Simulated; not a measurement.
# Energy ranking of Al2W3 structures

Computed with DFT PBE, scalar-relativistic, plane waves, PAW. All cells share a 420 eV cutoff and Γ-centred k meshes spaced at most about 0.3 Å⁻¹ (about 0.25 or finer for metals, 2π included). No spin polarisation.

The zero of energy is the elements' standard structures at the same level; no fitted shifts are applied.

Temperature and zero-point effects are left out. Only the structures computed here compete, so a lower one can exist. Spin–orbit coupling, which can matter for W, is left out.

Invented guesses were relaxed alike, and ends that match in structure were merged. ΔE counts from the first row. Coordination counts all near atoms (those within 1.25 times the shortest distance at each site; a plus sign parts nearer from farther groups; a slash parts the counts of unlike sites). The ends were matched against large subsets of the Crystallography Open Database and the Materials Project, so a missing match doesn't prove that a structure is unreported.

```json
{"#": "1", "reached from": "a cell proposed by chemical analogy", "type and space group": "I4/mmm (No. 139)", "atoms": "5", "Å³/atom": "15.7", "coordination": "Al 8+6, W 14/8+6", "ΔE (meV/atom)": "0", "gap on mesh (eV)": "0.00", "in databases": "no match"}
{"#": "2", "reached from": "a cell proposed by chemical analogy", "type and space group": "R-3m (No. 166)", "atoms": "5", "Å³/atom": "15.7", "coordination": "Al 8+6, W 8+6", "ΔE (meV/atom)": "36", "gap on mesh (eV)": "0.00", "in databases": "no match"}
{"#": "3", "reached from": "a cell proposed by chemical analogy", "type and space group": "I4/mmm (No. 139)", "atoms": "5", "Å³/atom": "15.6", "coordination": "Al 10+4, W 10+4", "ΔE (meV/atom)": "106", "gap on mesh (eV)": "0.00", "in databases": "no match"}
```

The lowest: Space group I4/mmm (No. 139), tetragonal, a = 3.217 Å, c = 15.128 Å. Al is surrounded by 4 Al at 2.73 Å, 4 W at 2.73 Å, 2 W at 3.00–3.03 Å and 4 Al at 3.22 Å; around W on a site of symmetry 4/mmm lie 8 W at 2.74 Å, 2 Al at 3.03 Å and 4 W at 3.22 Å; W on a site of symmetry 4mm is surrounded by 4 Al at 2.73 Å, 4 W at 2.74 Å, 1 Al at 3.00 Å and 5 W at 3.06–3.22 Å. Its energy over the elements is 0.00 eV/atom. The formation energy is too near zero to say whether this cell lies below the elements. An observed structure of this formula, if there is one, may be missing.

```xyz
5
Lattice="-1.6087 1.6087 7.5639 1.6087 -1.6087 7.5639 1.6087 1.6087 -7.5639" Properties=species:S:1:pos:R:3 pbc="T T T"
Al    0.0000    0.0000    3.0318
Al    0.0000    0.0000   12.0960
W     0.0000    0.0000    0.0000
W     0.0000    0.0000    6.0358
W     0.0000    0.0000    9.0920
```

The second: Space group R-3m (No. 166), trigonal, a = 4.462 Å, c = 13.684 Å. Around Al lie 7 W at 2.72–2.82 Å, 1 Al at 2.82 Å, 3 W at 3.11 Å and 3 Al at 3.11 Å; W on a site of symmetry 3m has 4 W at 2.61–2.66 Å, 4 Al at 2.79–2.82 Å, 3 Al at 3.11 Å and 3 W at 3.23 Å; W on a site of symmetry -3m is surrounded by 2 W at 2.61 Å, 6 Al at 2.72 Å and 6 W at 3.23 Å. Counting all near atoms, the first has Al 8+6, W 14/8+6 and the second has Al 8+6, W 8+6. Cells relaxed within their symmetry can be saddle points. Some candidate types were left out of the draw beforehand, so a known form may be missing.
